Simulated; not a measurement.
**Si(111) with CH3 on 75 % of the top atoms and H on the rest: bands and core levels**

Wanted: the XPS lines and the band structure of Si(111) with CH3 on 75 % of the top atoms and H on the rest.

Program: an electronic-structure code. Level of theory: DFT, PBE, plane-wave PAW, scalar-relativistic; PAW set soft_1, in the first sound run; inputs show where later runs differ. Results are calculated unless marked as measured.

### Step 1. The starting structure

The cell holds 41 atoms: 14 H, 3 C and 24 Si. Cell: a = 7.679 Å, b = 7.679 Å, c = 24.694 Å, α = 90.0°, β = 90.0°, γ = 60.0°. It derives from Si. How the cell was made: terminated face; group: CH3; share of top atoms: 0.75; rest: H; oxygen in back bonds: 0; lower face: H. Regions: ad, 13 atoms (3 C and 10 H); L1, 4 atoms (4 Si); L2, 4 atoms (4 Si); L3, 4 atoms (4 Si); mid, 4 atoms (4 Si); rest, 12 atoms (8 Si and 4 H). Vacuum lies along c.

### Step 2. Relaxation

Levels and vacuum steps follow bond lengths, so the atoms are relaxed first. 12 atoms are held to stand for the bulk. A dipole correction cancels the field between unlike faces.

File input.yaml:

```yaml
crystal:
  lattice:
    - [7.6791796437, 0.0, 0.0]
    - [3.8395898218, 6.6503646517, 0.0]
    - [0.0, 0.0, 24.6937769138]
  atoms:
    - { symbol: H, position: [0.134128911, 0.0, 0.71652777] }
    - { symbol: H, position: [0.866673032, 0.133827248, 0.71652777] }
    - { symbol: H, position: [0.00050028, 0.866172752, 0.71652777] }
    - { symbol: H, position: [0.634128911, 0.0, 0.71652777] }
    - { symbol: H, position: [0.366673032, 0.133827248, 0.71652777] }
    - { symbol: H, position: [0.50050028, 0.866172752, 0.71652777] }
    - { symbol: H, position: [0.134128911, 0.5, 0.71652777] }
    - { symbol: H, position: [0.866673032, 0.633827248, 0.71652777] }
    - { symbol: H, position: [0.00050028, 0.366172752, 0.71652777] }
    - { symbol: C, position: [0.0, 0.0, 0.701949199] }
    - { symbol: C, position: [0.5, 0.0, 0.701949199] }
    - { symbol: C, position: [0.0, 0.5, 0.701949199] }
    - { symbol: H, position: [0.5, 0.5, 0.683725984] }
    - { symbol: Si, position: [0.0, 0.0, 0.628246419] }
    - { symbol: Si, position: [0.5, 0.0, 0.628246419] }
    - { symbol: Si, position: [0.0, 0.5, 0.628246419] }
    - { symbol: Si, position: [0.5, 0.5, 0.628246419] }
    - { symbol: Si, position: [0.833333333, 0.333333333, 0.596507532] }
    - { symbol: Si, position: [0.333333333, 0.333333333, 0.596507532] }
    - { symbol: Si, position: [0.833333333, 0.833333333, 0.596507532] }
    - { symbol: Si, position: [0.333333333, 0.833333333, 0.596507532] }
    - { symbol: Si, position: [0.833333333, 0.333333333, 0.501290872] }
    - { symbol: Si, position: [0.333333333, 0.333333333, 0.501290872] }
    - { symbol: Si, position: [0.833333333, 0.833333333, 0.501290872] }
    - { symbol: Si, position: [0.333333333, 0.833333333, 0.501290872] }
    - { symbol: Si, position: [0.166666667, 0.166666667, 0.469551985] }
    - { symbol: Si, position: [0.666666667, 0.166666667, 0.469551985] }
    - { symbol: Si, position: [0.166666667, 0.666666667, 0.469551985] }
    - { symbol: Si, position: [0.666666667, 0.666666667, 0.469551985] }
    - { symbol: Si, position: [0.166666667, 0.166666667, 0.374335324] }
    - { symbol: Si, position: [0.666666667, 0.166666667, 0.374335324] }
    - { symbol: Si, position: [0.166666667, 0.666666667, 0.374335324] }
    - { symbol: Si, position: [0.666666667, 0.666666667, 0.374335324] }
    - { symbol: Si, position: [0.0, 0.0, 0.342596438] }
    - { symbol: Si, position: [0.5, 0.0, 0.342596438] }
    - { symbol: Si, position: [0.0, 0.5, 0.342596438] }
    - { symbol: Si, position: [0.5, 0.5, 0.342596438] }
    - { symbol: H, position: [0.0, 0.0, 0.28347223] }
    - { symbol: H, position: [0.5, 0.0, 0.28347223] }
    - { symbol: H, position: [0.0, 0.5, 0.28347223] }
    - { symbol: H, position: [0.5, 0.5, 0.28347223] }
kpoints:
  mp_grid: { grid: [3, 3, 1] }
scf:
  occupations: { method: fermi_dirac, width: 0.02 }
  n_extra_bands: 28
hamiltonian:
  xc: pbe
  pseudopotentials: { kind: paw, paw: { folder: soft_1 } }
output:
  forces: true
  write_potential: true
  volumetric_format: []
efield:
  axis: 3
  dipole_correction: true
relax:
  f_tol: 0.03
  max_steps: 70
  constraints: [{ sites: [29, 30, 31, 32, 33, 34, 35, 36, 37, 38, 39, 40] }]
```

Run with:

```bash
$ dft run input.yaml --threads 4 --pin off --max-ram 11264MiB --backend cpu --events-out ev --progress --plain --runs-dir out
```

Numbers of over 12 decimals in the logs are rounded to 6 here.

The log of the run:

```text
scf.n_extra_bands = 28 over 61 filled bands (N_el = 122.0): the run solves 89 bands
Engine: dft, x86_64-unknown-linux-gnu
Pseudopotentials: kind: paw
Pseudopotential: H, paw, valence charge 1, recommended cutoff 420 eV (normal), soft_1/H.paw
Pseudopotential: C, paw, valence charge 4, recommended cutoff 420 eV (normal), soft_1/C.paw
Pseudopotential: Si, paw, valence charge 4, recommended cutoff 420 eV (normal), soft_1/Si.paw
Functional definition: PBE
  parameter kappa = 0.804
  parameter beta = 0.066725
  exchange = pbe_x(kappa = kappa, mu = beta*pi^2/3)
  correlation = pbe_c(beta = beta)
Crystal: 41 atoms, lattice volume = 1261.095 Å³
Basis set: ecut = 420 eV, 24641 PW (Γ), exchange–correlation on 108×108×360 points (8 copies of the dense FFT grid, shifted against one another)
Bands: 89, of which v1, the nominal top of the filled ones, is band 61 counted from 1 (60 counted from 0)
Symmetry: 1 space group operations
Space group: P1 (ITA 1), of the structure as read, at distance tolerance 1.1e-4 Å
k-points: 5 of 9 (time reversal used)
Non-local potential: H, projectors of the file, l = 0: 2, l = 1: 1
Non-local potential: C, projectors of the file, l = 0: 2, l = 1: 2, l = 2: 1
Non-local potential: Si, projectors of the file, l = 0: 2, l = 1: 2, l = 2: 1
PAW form: soft (Blöchl's): semilocal exchange-correlation on the pseudo side does not see the compensation charge
PAW one-centre angular grid: H, 110 points (default); XC on 64 Gauss nodes
PAW one-centre angular grid: C, 110 points (default); XC on 64 Gauss nodes
PAW one-centre angular grid: Si, 110 points (default); XC on 64 Gauss nodes
Initial density: superposition of atomic densities (neutral atoms: chi_scale 0, normalization atom)
Initial wavefunctions: pseudopotential atomic-orbital guess
Functional: x = pbe(κ = 0.804, μ = 0.219515), c = pbe(β = 0.066725)
SCF iter   1: F=—  HF=-16248.527003 eV  |F-HF|=—  |Δ(HF+E_count)|=         —  Δρ=5.38e-2  dr2=4.14e1  ethr=3.10e-3  p=-0.000 e·Å  D=-5.41e-7 V/Å  ΔV_dip=0.00 eV  dr2_dipole=5.36e-3  V_vac-E_F(+/−)=6.33/6.33 eV  ⟨swp⟩=9.8  Hψ=2869  notcnv=0  defer=35
efield: sawtooth ramp at fractional position 0.9500 (placed from the atoms, in the widest stretch of the axis that holds none; the zero of the levels goes with the place), width 0.1000; the density the first Hamiltonian is built on has a dipole p = -0.000 e·Å; the dipole correction subtracts the counter field D = -5.41e-7 V/Å, which shifts the + side's vacuum level by +0.00 eV against the − side's; the planar-averaged density in the ramp window peaks in size at 3.7e-6 e/Å³
preconditioner: auto → Resta (q_TF=auto, 1.849 Å⁻¹)  ε∞=2.7  [insulator: Δε(μ)=1.389 eV  Ē_g=8.762 eV  σ=0.020 eV  W_gap=1.00  n_scr=134 (ndim 8)  ℏωp=11.3 eV  f_vac=0.455  D(μ)=0.00/eV (n_scr^D=0)  ε∞_Penn≈2.7  vacuum switching on, ρ_ref=5.6e-3 e/Å³]
SCF iter   2: F=—  HF=-16237.302063 eV  |F-HF|=—  |Δ(HF+E_count)|=    1.12e1  Δρ=2.37e-2  dr2=6.50e0  ethr=3.10e-3  p=-0.011 e·Å  D=-1.64e-3 V/Å  ΔV_dip=0.04 eV  dr2_dipole=1.13e-1  V_vac-E_F(+/−)=5.60/5.56 eV  ⟨swp⟩=3.2  Hψ=1091  notcnv=0  defer=103
SCF iter   3: F=—  HF=-16235.771497 eV  |F-HF|=—  |Δ(HF+E_count)|=    1.53e0  Δρ=7.36e-3  dr2=1.30e0  ethr=3.10e-3  p=0.370 e·Å  D=5.30e-2 V/Å  ΔV_dip=-1.31 eV  dr2_dipole=1.90e-1  V_vac-E_F(+/−)=3.62/4.93 eV  ⟨swp⟩=4.0  Hψ=873  notcnv=0  defer=112
SCF iter   4: F=—  HF=-16235.661609 eV  |F-HF|=—  |Δ(HF+E_count)|=   1.10e-1  Δρ=2.24e-3  dr2=6.62e-1  ethr=1.07e-3  p=0.006 e·Å  D=8.31e-4 V/Å  ΔV_dip=-0.02 eV  dr2_dipole=3.20e-1  V_vac-E_F(+/−)=3.98/4.00 eV  ⟨swp⟩=4.4  Hψ=955  notcnv=0  defer=101
SCF iter   5: F=—  HF=-16235.567244 eV  |F-HF|=—  |Δ(HF+E_count)|=   9.44e-2  Δρ=1.13e-3  dr2=2.79e-2  ethr=5.43e-4  p=0.261 e·Å  D=3.75e-2 V/Å  ΔV_dip=-0.93 eV  dr2_dipole=3.59e-3  V_vac-E_F(+/−)=3.42/4.34 eV  ⟨swp⟩=4.2  Hψ=855  notcnv=0  defer=101
SCF iter   6: F=—  HF=-16235.574611 eV  |F-HF|=—  |Δ(HF+E_count)|=   7.37e-3  Δρ=6.08e-4  dr2=4.88e-3  ethr=2.29e-5  p=0.237 e·Å  D=3.40e-2 V/Å  ΔV_dip=-0.84 eV  dr2_dipole=1.22e-4  V_vac-E_F(+/−)=3.36/4.20 eV  ⟨swp⟩=3.6  Hψ=577  notcnv=0  defer=101
SCF iter   7: F=—  HF=-16235.577794 eV  |F-HF|=—  |Δ(HF+E_count)|=   3.18e-3  Δρ=1.26e-4  dr2=4.28e-4  ethr=4.00e-6  p=0.247 e·Å  D=3.54e-2 V/Å  ΔV_dip=-0.87 eV  dr2_dipole=1.82e-5  V_vac-E_F(+/−)=3.32/4.19 eV  ⟨swp⟩=2.4  Hψ=775  notcnv=0  defer=101
SCF iter   8: F=—  HF=-16235.577905 eV  |F-HF|=—  |Δ(HF+E_count)|=   1.10e-4  Δρ=3.89e-5  dr2=2.09e-5  ethr=3.51e-7  p=0.244 e·Å  D=3.51e-2 V/Å  ΔV_dip=-0.87 eV  dr2_dipole=3.14e-8  V_vac-E_F(+/−)=3.31/4.18 eV  ⟨swp⟩=2.2  Hψ=561  notcnv=0  defer=101
SCF iter   9: F=-16235.577923 eV  HF=-16235.577922 eV  |F-HF|=1.44e-6  |Δ(HF+E_count)|=   1.73e-5  Δρ=9.34e-6  dr2=1.00e-6  ethr=1.71e-8  p=0.244 e·Å  D=3.51e-2 V/Å  ΔV_dip=-0.87 eV  dr2_dipole=1.78e-10  V_vac-E_F(+/−)=3.31/4.18 eV  ⟨swp⟩=13.0  Hψ=4122  notcnv=0
SCF 1 converged in 9 iterations: F = -16235.577923 eV  dr2 = 1.00e-6
  greatest PAW one-centre occupation: 0.660 electrons in one spin orbital (limit 2), on the C atom at site 9 (counted from 0), in its partial waves of l = 0
relax step   1: F+E_penalty+E_count = -16235.57792332 eV  Δ(F+E_penalty+E_count) = +0.000e0 eV  max|allowed force component| = 3.013e0 eV/Å  Δτ_max = 0.0000 Å  (9 SCF iters, dr2 threshold 2.25e-5 eV, accepted)
Initial density: handed on by an earlier stage of this run
Initial wavefunctions: those handed on with the density
iter 1 solved again at ethr=7.42e-4 eV; its pass at ethr=3.10e-3 eV (dr2=9.05e-1 eV) is discarded
SCF iter   1: F=—  HF=-16236.182849 eV  |F-HF|=—  |Δ(HF+E_count)|=         —  Δρ=1.16e-2  dr2=9.23e-1  ethr=7.42e-4  p=0.244 e·Å  D=3.51e-2 V/Å  ΔV_dip=-0.87 eV  dr2_dipole=6.52e-3  V_vac-E_F(+/−)=3.27/4.14 eV  ⟨swp⟩=1.0  Hψ=2009  notcnv=0  defer=99
efield: sawtooth ramp at fractional position 0.9500 (handed on by an earlier solve), width 0.1000; the density the first Hamiltonian is built on has a dipole p = 0.244 e·Å; the dipole correction subtracts the counter field D = 3.51e-2 V/Å, which shifts the + side's vacuum level by -0.87 eV against the − side's; the planar-averaged density in the ramp window peaks in size at 4.2e-6 e/Å³
preconditioner: auto → Resta (q_TF=auto, 1.849 Å⁻¹)  ε∞=2.8  [insulator: Δε(μ)=1.049 eV  Ē_g=8.593 eV  σ=0.020 eV  W_gap=1.00  n_scr=134 (ndim 8)  ℏωp=11.5 eV  f_vac=0.477  D(μ)=0.00/eV (n_scr^D=0)  ε∞_Penn≈2.8  vacuum switching on, ρ_ref=5.4e-3 e/Å³]
[...]
NSCF: frozen V_eff on 5 k-points
the band table was solved once a step of the walk had ended and its energy, with any forces and stress, was formed, with the checks that follow a solve (3376 applications of the Hamiltonian). They found nothing against the state; the energy, forces and stress were not computed again (output.eigenvalues in the input reference)
WARN: The output density's exchange-correlation potential varies sharply where the density is thin. Do not read a vacuum level from v_tot or v_xc, or from such a field of the output density. On a cell that repeats whose density bears no net charge and no dipole along the vacuum's axis use v_es (v_loc + v_h of the components); under efield.dipole_correction with no amplitude use v_es + v_field, which holds any externa [...]
SCF converged after 4 iterations
Free energy (F): -16236.129795 eV
Harris-Foulkes:  -16236.129795 eV  (|F-HF|=8.24e-9)
Internal energy: -16236.129795 eV  (E = F + TS)
E sigma→0 (E₀):  -16236.129795 eV
Fermi energy:    0.625538 eV
Dipole field:    D = 0.027099 V/Å  (p = 0.188858 e·Å, saw-weighted, corrected)
Work function:   Φ+ = 3.4497 eV   Φ− = 4.1189 eV
Levels:          The Fermi level and band energies are counted from a zero that moves with the ramp; work functions are not
--- Per-component energies (eV) ---
  E_band       = -647.654440
  E_kinetic    = 1432.265844
  E_local      = -31650.298128  (includes V_loc(G=0)·N_el)
  E_nonlocal   = 625.862047
  E_hartree    = 15249.328253
  E_xc         = -1619.255274
  E_vxc        = -1478.054361  (∫ρ·V_xc dr)
  E_paw        = -12588.327076  (= ΣΔE_a)
  E_vpaw       = -74.398720  (= ΣTr[D̂ρ^β])
  E_aug_tail   = -0.013862  (compensation charges beyond the density's cutoff)
  E_efield     = 0.002559  (sawtooth field / dipole correction)
  E_vefield    = -1.671344  (∫n·V_field dr)
  E_ewald      = 12314.305842
  E_smearing   = -0.000000  (= −TS)
  E_closure    = 0.000000  (closes the sum)
  Σ components = -16236.129795   (vs F -16236.129795, Δ=0.00e0)
--- Forces (eV/Å), atoms counted from 1 ---
  atom   1  H     -0.00294715    -0.00201196     0.00586125
  atom   2  H      0.00407295     0.00025115     0.00305764
  atom   3  H     -0.00041464     0.00148987     0.00332174
  atom   4  H     -0.00095275    -0.00088855     0.00337306
  atom   5  H      0.00321639    -0.00162047     0.00574289
  atom   6  H     -0.00228675     0.00353760     0.00321202
  atom   7  H     -0.00168059    -0.00360391     0.00319484
  atom   8  H      0.00132287    -0.00033832     0.00326367
  atom   9  H     -0.00023609     0.00381949     0.00583665
  atom  10  C      0.00319954     0.00394774    -0.01159445
  atom  11  C     -0.00571473     0.00054388    -0.01171655
  atom  12  C      0.00144417    -0.00535257    -0.01168488
  atom  13  H     -0.00009296     0.00003953    -0.00631270
  atom  14  Si    -0.00178347    -0.00174140     0.00495118
  atom  15  Si     0.00260255    -0.00053655     0.00504613
  atom  16  Si    -0.00062766     0.00246047     0.00499295
  atom  17  Si     0.00002201    -0.00003811     0.01139756
  atom  18  Si     0.00040774    -0.00075689     0.00107424
  atom  19  Si    -0.00078584     0.00001738     0.00096769
  atom  20  Si     0.00004475    -0.00005632     0.00413538
  atom  21  Si     0.00034739     0.00067004     0.00116837
  atom  22  Si    -0.00032171     0.00022279    -0.00137134
  atom  23  Si     0.00034158     0.00027083    -0.00117973
  atom  24  Si     0.00003125     0.00007480    -0.00213785
  atom  25  Si     0.00007944    -0.00038849    -0.00127383
  atom  26  Si    -0.00002178     0.00004579    -0.00389445
  atom  27  Si     0.00033524    -0.00021466    -0.00451841
  atom  28  Si    -0.00037149    -0.00019161    -0.00453049
  atom  29  Si     0.00005520     0.00034541    -0.00451216
  atom  30  Si     0.00011248     0.00001133    -0.09344024
  atom  31  Si     0.00308324     0.00179275    -0.07025940
  atom  32  Si     0.00031562    -0.00334808    -0.07031140
  atom  33  Si    -0.00277506     0.00154510    -0.07026702
  atom  34  Si    -0.00057903     0.00087308     0.84825203
  atom  35  Si    -0.00054025    -0.00089179     0.84831906
  atom  36  Si     0.00095535     0.00002077     0.84827670
  atom  37  Si    -0.00006334     0.00000243     0.84675251
  atom  38  H     -0.00000660    -0.00090602    -0.77326690
  atom  39  H      0.00085659     0.00040457    -0.77325938
  atom  40  H     -0.00069661     0.00049922    -0.77326361
  atom  41  H      0.00005466    -0.00000153    -0.77340063
  max |Σ_I F_I| component: 2.52e-6 eV/Å
--- Band table (eV; the first three rows and the last of 5) ---
  k-point 0: bands = [... 57 lower, -0.3495, -0.3495, 0.0806, 0.0806, 1.1674, 1.1881, 1.1881, 1.7315, ... 24 higher]
  k-point 1: bands = [... 57 lower, -1.1946, -0.9541, -0.8415, -0.3177, 1.3322, 1.9372, 2.0704, 2.0931, ... 24 higher]
  k-point 2: bands = [... 57 lower, -1.1947, -0.9540, -0.8415, -0.3176, 1.3323, 1.9373, 2.0703, 2.0929, ... 24 higher]
  k-point 4: bands = [... 57 lower, -1.7851, -1.1357, -1.1227, -1.0905, 2.4309, 2.5646, 2.6484, 2.6820, ... 24 higher]
--- Relaxed structure (5 steps of the walk, 5 accepted, 0 SCFs on fresh bases) ---
  F+E_penalty+E_count = -16236.12979490 eV   max|allowed force component| = 1.172e-2 eV/Å
  atoms:
    - { symbol: H, position: [0.114133, 0.031814, 0.723807] }
    - { symbol: H, position: [0.852090, 0.117451, 0.723651] }
    - { symbol: H, position: [0.029795, 0.855207, 0.724090] }
    - { symbol: H, position: [0.615287, 0.029560, 0.724077] }
    - { symbol: H, position: [0.354301, 0.114083, 0.723832] }
    - { symbol: H, position: [0.530570, 0.852001, 0.723640] }
    - { symbol: H, position: [0.117582, 0.530517, 0.723632] }
    - { symbol: H, position: [0.855326, 0.615128, 0.724098] }
    - { symbol: H, position: [0.031877, 0.354165, 0.723820] }
    - { symbol: C, position: [-0.00141976, 0.00122351, 0.708073] }
    - { symbol: C, position: [0.500377, -0.00151703, 0.708073] }
    - { symbol: C, position: [0.00130781, 0.500288, 0.708074] }
    - { symbol: H, position: [0.500030, 0.500002, 0.689187] }
    - { symbol: Si, position: [-0.00103915, 0.000368891, 0.630645] }
    - { symbol: Si, position: [0.500744, -0.00106966, 0.630644] }
    - { symbol: Si, position: [0.000396182, 0.500720, 0.630645] }
    - { symbol: Si, position: [0.500026, 0.500005, 0.627960] }
    - { symbol: Si, position: [0.835542, 0.333010, 0.597853] }
    - { symbol: Si, position: [0.333031, 0.331486, 0.597850] }
    - { symbol: Si, position: [0.833364, 0.833340, 0.597806] }
    - { symbol: Si, position: [0.331514, 0.835519, 0.597850] }
    - { symbol: Si, position: [0.833653, 0.333386, 0.502245] }
    - { symbol: Si, position: [0.333406, 0.332976, 0.502243] }
    - { symbol: Si, position: [0.833354, 0.833331, 0.502239] }
    - { symbol: Si, position: [0.332999, 0.833634, 0.502243] }
    - { symbol: Si, position: [0.166682, 0.166666, 0.469838] }
    - { symbol: Si, position: [0.666821, 0.166684, 0.469961] }
    - { symbol: Si, position: [0.166704, 0.666511, 0.469961] }
    - { symbol: Si, position: [0.666531, 0.666800, 0.469961] }
    - { symbol: Si, position: [0.166667, 0.166666667, 0.374335324] }
    - { symbol: Si, position: [0.666667, 0.166666667, 0.374335324] }
    - { symbol: Si, position: [0.166666667, 0.666666667, 0.374335324] }
    - { symbol: Si, position: [0.666666667, 0.666666667, 0.374335324] }
    - { symbol: Si, position: [0.0, 0.0, 0.342596438] }
    - { symbol: Si, position: [0.5, 0.0, 0.342596438] }
    - { symbol: Si, position: [0.0, 0.5, 0.342596438] }
    - { symbol: Si, position: [0.5, 0.5, 0.342596438] }
    - { symbol: H, position: [0.0, 0.0, 0.28347223] }
    - { symbol: H, position: [0.5, 0.0, 0.28347223] }
    - { symbol: H, position: [0.0, 0.5, 0.28347223] }
    - { symbol: H, position: [0.5, 0.5, 0.28347223] }
```

Wall time 2.8 min (4 threads of Intel Xeon at 2.50GHz (Skylake/Cascade Lake), shared host); peak memory 2.4 GiB; 10 min of CPU time.

The steps of the relaxation:

| step | energy less that of the first step (eV) | largest force component (eV/Å) |
| --- | --- | --- |
| 1 | 0.0000 | 3.0134 |
| 2 | -0.4455 | 1.1876 |
| 3 | -0.5441 | 0.3543 |
| 4 | -0.5519 | 0.0115 |
| 5 | -0.5519 | 0.0117 |

The atoms that moved most (Å):

| atom | dx | dy | dz | length |
| --- | --- | --- | --- | --- |
| H5 | -0.171 | -0.131 | 0.180 | 0.281 |
| H1 | -0.031 | 0.212 | 0.180 | 0.279 |
| H9 | 0.195 | -0.080 | 0.180 | 0.277 |
| H8 | -0.159 | -0.124 | 0.187 | 0.275 |
| H4 | -0.031 | 0.197 | 0.186 | 0.273 |
| H3 | 0.183 | -0.073 | 0.187 | 0.271 |
| H2 | -0.175 | -0.109 | 0.176 | 0.271 |
| H7 | -0.010 | 0.203 | 0.175 | 0.268 |

Numbers from this step:

- free energy: -16236.1298 eV
- Fermi energy: 0.6255 eV
- symmetry operations: 1
- gap on the k-mesh: 1.087 eV
- ionisation potential, upper face: 3.995 eV
- upper vacuum level less the lowest empty level (Kohn–Sham affinity): 2.909 eV
- ionisation potential, lower face: 4.663 eV

The relaxation ends 13 meV an atom lower, with a largest force component of 0.012 eV/Å on the free atoms.

[end of part 1 of 4]

[Logs are printed without paths, hosts, clocks, repeated set-up lines and the standing remarks that a program may print on its own settings, such as how far it seeks lower states.]

[Hosts, paths, dates, database ids (printed as entryN), source tags and the programs' standing remarks are cut or masked in the printed files.]

[Maps of the electrostatic potential energy from the program leave out the sawtooth potential of an applied field or a dipole correction, so their vacuum need not be flat; work functions include it.]
